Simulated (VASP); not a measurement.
The system is BaFeO3.

```
Ba Fe O
1.0
     5.73946    0.00000    0.00000
    -2.86973    4.97052    0.00000
     0.00000    0.00000    4.82207
Ba Fe O
2 2 6
Direct
  0.66667 0.33333 0.75000
  0.33333 0.66667 0.25000
  0.00000 0.00000 0.00000
  0.00000 0.00000 0.50000
  0.85230 0.14769 0.25000
  0.14769 0.85230 0.75000
  0.85230 0.70461 0.25000
  0.14769 0.29539 0.75000
  0.29539 0.14769 0.25000
  0.70461 0.85230 0.75000
```

The cell was built by a generator and needn't be a form met in nature.

```yaml
Program: VASP 6.6.1
Task: relaxation of cell and atoms
Functional: PBE
Potentials_or_basis: VASP PAW PBE potentials, release 64 (Ba_sv, Fe, O)
Cutoff: 520 eV
k_mesh: 6 × 6 × 6
Occupations: gaussian, width 0.1 eV
Spin: no spin polarisation
```

At the start: pressure -2.1 GPa; volume 13.76 Å³/atom.

Problem. How do energy, volume and symmetry change on relaxing?

Solution. Over 6 steps the energy falls by 4.4 meV/atom and the volume is 13.50 Å³/atom (-1.9 %); space group P6_3/mmc (No. 194, to 0.05 Å).

The path:
| step | energy change (eV) | largest force (eV/Å) | pressure (GPa) | volume (Å³) |
| --- | --- | --- | --- | --- |
| 1 | 0.0000 | 0.0253 | -2.07 | 137.56 |
| 2 | -0.0330 | 0.2927 | 1.69 | 134.04 |
| 3 | -0.0371 | 0.2255 | 0.71 | 134.89 |
| 4 | -0.0422 | 0.0954 | -0.50 | 135.19 |
| 5 | -0.0444 | 0.0161 | -0.06 | 135.09 |
| 6 | -0.0445 | 0.0080 | -0.04 | 135.00 |

Final structure:
```
Ba Fe O
1.0
     5.74196    0.00000    0.00000
    -2.87098    4.97268    0.00000
     0.00000    0.00000    4.72806
Ba Fe O
2 2 6
Direct
  0.66667 0.33333 0.75000
  0.33333 0.66667 0.25000
  0.00000 0.00000 0.00000
  0.00000 0.00000 0.50000
  0.85145 0.14855 0.25000
  0.14855 0.85145 0.75000
  0.85145 0.70290 0.25000
  0.14855 0.29710 0.75000
  0.29710 0.14855 0.25000
  0.70290 0.85145 0.75000
```

Caveat: the run has no spin polarisation.

Timing: the PBE cell relaxation behind this (10 atoms in its input) needed 4.9 min of wall time on 4 MPI ranks of Intel Xeon Platinum 8488C (Sapphire Rapids). Command: `mpirun -np 4 vasp_std > vasp.out`. The host was shared, so the time is rough.
